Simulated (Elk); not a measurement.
## A metal with nuclear charge 3.34 (Li–Be)

Fractional nuclear charges stand for the mean of neighbouring elements (the virtual-crystal approximation); no such atom exists.

Elk 11.2.3 (with local patches), all-electron APW+lo, PBE, scalar-relativistic bands, R·Kmax = 7.5, lmax = 8, energies extrapolated to zero smearing, Fermi–Dirac smearing of 0.054 eV, spheres of 2.42 bohr, meshes bcc 17×17×17, fcc 17×17×17, hcp 16×16×9; all structures at 15.05 Å³/atom, hcp at c/a = 1.62. For eight real non-magnetic metals such differences agreed with a second LAPW code within 2 meV/atom on the same meshes, but the meshes themselves leave up to 10 meV/atom. N(EF) comes from the interpolated density of states. The volume was set, not relaxed.

```csv
structure,"E − E(bcc, no spin) (meV/atom)","N(EF), interpolated DOS (states/eV/atom)"
bcc,0.0,?
fcc,1.2,0.37
hcp,5.5,0.37
```

Question: Give the missing entry: row "bcc", column "N(EF), interpolated DOS (states/eV/atom)".

Answer: 0.42.

Run times: 3 timed runs behind this took 6.2 to 14 s of wall time each, on one thread of Arm Neoverse V1. Launch command: `OMP_NUM_THREADS=1 elk`. The hosts were shared, so the times are rough.
